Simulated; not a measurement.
An input:

```yaml
crystal:
  lattice:
    - [-1.9668550766, 1.9668550766, 1.9668550766]
    - [1.9668550766, -1.9668550766, 1.9668550766]
    - [1.9668550766, 1.9668550766, -1.9668550766]
  atoms:
    - { symbol: Sn, position: [0.0, 0.0, 0.0] }
hamiltonian:
  xc: revpbe
  pseudopotentials:
    kind: paw
    paw:
      Sn: "pseudopotentials/Sn.paw"
basis:
  ecutwfc: 420
  fft_grid_basis: typed
kpoints:
  mp_grid: { grid: [13, 13, 13], shift: [0, 0, 0] }
magnetization:
  spin_polarized: false
scf:
  occupations: { method: fermi_dirac, width: 0.1 }
  lower_state_search: "off"
output:
  stress: true
```

Terminal output

```
Engine: dft, aarch64-unknown-linux-gnu
Pseudopotentials: kind: paw
Pseudopotential: Sn, paw, valence charge 14, recommended cutoff 420 eV (normal) 
Functional definition: revPBE
  parameter kappa = 1.245
  parameter beta = 0.06672455060314922
  exchange = pbe_x(kappa = kappa, mu = beta*pi^2/3)
  correlation = pbe_c(beta = beta)
Crystal: 1 atoms, lattice volume = 30.435 Å³
Basis set: ecut = 420 eV, 603 PW (Γ)
Bands: 11, of which v1, the nominal top of the filled ones, is band 7 counted from 1 (6 counted from 0)
Symmetry: 48 space group operations
Space group: Im-3m (ITA 229), of the structure as read, at distance tolerance 3.1e-5 Å
k-points: 84 of 2197
Non-local potential: Sn, projectors of the file, l = 0: 2, l = 1: 2, l = 2: 2, l = 3: 2
PAW form: soft (Blöchl's): semilocal exchange-correlation on the pseudo side does not see the compensation charge
PAW frozen core: Sn, regenerated for the run's functional, and the local potential with it (the file was generated under x = pbe(κ = 0.804, μ = 0.2195149727645171), c = pbe(β = 0.06672455060314922))
PAW one-centre angular grid: Sn, 590 points (default); XC on 64 Gauss nodes
Initial density: superposition of atomic densities (neutral atoms: chi_scale 0, normalization atom), corrected by the library's trained network
Initial wavefunctions: pseudopotential atomic-orbital guess
Functional: x = revpbe(κ = 1.245, μ = 0.2195149727645171), c = pbe(β = 0.06672455060314922)
SCF iter   1: F=—  HF=-6030.219197 eV  |F-HF|=—  |Δ(HF+E_count)|=         —  Δρ=1.66e-3  dr2=4.36e-4  ethr=1.77e-3  ⟨swp⟩=5.0  Hψ=5392  notcnv=0
SCF iter   2: F=—  HF=-6030.218543 eV  |F-HF|=—  |Δ(HF+E_count)|=   6.54e-4  Δρ=6.54e-4  dr2=7.69e-5  ethr=3.11e-6  ⟨swp⟩=2.0  Hψ=2109  notcnv=0
SCF iter   3: F=—  HF=-6030.218573 eV  |F-HF|=—  |Δ(HF+E_count)|=   2.99e-5  Δρ=3.15e-4  dr2=2.38e-5  ethr=5.49e-7  ⟨swp⟩=1.0  Hψ=915  notcnv=0
SCF iter   4: F=—  HF=-6030.218584 eV  |F-HF|=—  |Δ(HF+E_count)|=   1.04e-5  Δρ=6.52e-5  dr2=1.54e-6  ethr=1.70e-7  ⟨swp⟩=2.0  Hψ=1034  notcnv=0
iter 5 did not close the SCF: its close was put off for the readings that it lacked (scf_convergence_deferred on its scf_iter line)
SCF iter   5: F=-6030.218584 eV  HF=-6030.218584 eV  |F-HF|=8.37e-9  |Δ(HF+E_count)|=   7.13e-8  Δρ=5.24e-6  dr2=4.73e-9  ethr=1.10e-8  ⟨swp⟩=2.3  Hψ=1416  notcnv=0
SCF iter   6: F=-6030.218584 eV  HF=-6030.218584 eV  |F-HF|=2.67e-10  |Δ(HF+E_count)|=   8.59e-9  Δρ=9.38e-7  dr2=1.38e-10  ethr=3.38e-11  ⟨swp⟩=2.0  Hψ=2958  notcnv=0
SCF 1 converged in 6 iterations: F = -6030.218584 eV  dr2 = 1.38e-10
SCF converged after 6 iterations
Free energy (F): -6030.218584 eV
Harris-Foulkes:  -6030.218584 eV  (|F-HF|=2.67e-10)
Internal energy: -6030.197104 eV  (E = F + TS)
E sigma→0 (E₀):  -6030.207844 eV
Entropy (-TS):   -0.021480 eV (-21.480 meV/atom)
Fermi energy:    9.341442 eV
--- Per-component energies (eV) ---
  E_band       = -101.217229
  E_kinetic    = 184.308120
  E_local      = -900.537559  (includes V_loc(G=0)·N_el)
  E_nonlocal   = -33.317062
  E_hartree    = 547.796846
  E_xc         = -382.625221
  E_vxc        = -94.810993  (∫ρ·V_xc dr)
  E_paw        = -4140.315519  (= ΣΔE_a)
  E_vpaw       = -352.453753  (= ΣTr[D̂ρ^β])
  E_aug_tail   = -0.000000  (compensation charges beyond the density's cutoff)
  E_ewald      = -1305.525727
  E_core_change = 0.019018  (= ΣΔE_core)
  E_smearing   = -0.021480  (= −TS)
  E_closure    = -0.000000  (closes the sum)
  Σ components = -6030.218584   (vs F -6030.218584, Δ=0.00e0)
--- Stress (GPa, compression-positive) ---
       -2.632106      -0.000000       0.000000
        0.000000      -2.632106      -0.000000
        0.000000       0.000000      -2.632106
  P = ⅓ Tr σ = -2.6321 GPa (-26.321 kbar)
```

The revPBE equation of state behind this took 1.1 s on 2 threads (processor not recorded). The program was a development build.
